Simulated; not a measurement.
BeI2 built on the CdCl2 prototype, relaxed with r2SCAN+rVV10, was run in a PAW code under altered settings. All numbers are computed, without spin polarisation but where a row says otherwise.

```
CELL_PARAMETERS angstrom
1.91696 1.10676 6.67558
-1.91696 1.10676 6.67558
0.00000 -2.21352 6.67558
ATOMIC_POSITIONS crystal
Be 0.00000 0.00000 0.00000
I 0.25770 0.25770 0.25770
I 0.74230 0.74230 0.74230
```

The base run's other keys:
```yaml
kpoints:
  mp_grid: { grid: [4, 4, 4] }
hamiltonian:
  xc: hse06
scf:
  occupations: { method: fixed }
  n_extra_bands: 4
```

It takes 18 iterations with 1673 plane waves at 420 eV and 13 k points, and leaves a mean stress of +0.27 GPa. The gap over this mesh is 3.084 eV.

Outcomes, with energy and stress as changes against the base:
```tsv
setting	outcome	ΔF (meV/atom)	Δ mean stress (GPa)	gap on the mesh (eV)	iterations
PBE hybrid, exx coeff 0.05, omega 0.3 1/Å	converged	–	+0.7	2.391	10
hamiltonian.xc: lc_wpbe	converged	–	-1.0	7.674	20
PBE hybrid, exx coeff 0.2, omega 0.3 1/Å	converged	–	+0.2	2.763	16
PBE hybrid, exx coeff 0.4, omega 0.2078 1/Å	converged	–	-0.5	3.596	20
```
A dash marks a value that wasn't obtained or can't be compared. Stress is positive in compression.

- PBE hybrid, exx coeff 0.05, omega 0.3 1/Å. That is 5 % exact exchange, screened with ω = 0.3 1/Å, against HSE06's 25 % screened at 0.208 1/Å. The mean stress moves by +0.7 GPa and the gap on the mesh by -0.693 eV (to 2.391). Totals of different functionals aren't comparable.
- hamiltonian.xc: lc_wpbe. The mean stress moves by -1.0 GPa and the gap on the mesh by +4.591 eV (to 7.674). It's another functional on the same cell, so totals aren't comparable.
- PBE hybrid, exx coeff 0.2, omega 0.3 1/Å. That is 20 % exact exchange, screened with ω = 0.3 1/Å, against HSE06's 25 % screened at 0.208 1/Å. The mean stress moves by +0.2 GPa and the gap on the mesh by -0.321 eV (to 2.763). Totals of different functionals aren't comparable.
- PBE hybrid, exx coeff 0.4, omega 0.2078 1/Å. That is 40 % exact exchange, screened with ω = 0.2078 1/Å, against HSE06's 25 % screened at 0.208 1/Å. The mean stress moves by -0.5 GPa and the gap on the mesh by +0.513 eV (to 3.596). Totals of different functionals aren't comparable.

No spin-orbit coupling is included; it can move band edges with weight on the heavy atoms by tenths of an eV.

The stress of a hybrid is loosely converged in these runs.

Cost: 5 timed runs behind this (inputs of 3 atoms) needed 39 to 60 s of wall time each (median 44 s), on 4 threads (processor not recorded). For example: HSE06 single point, 40 s. Launch command: `dft run input.yaml --threads 4 --pin off --max-ram 3686MiB --backend cpu --events-out ev --progress --plain --runs-dir out`. The program was a development build.
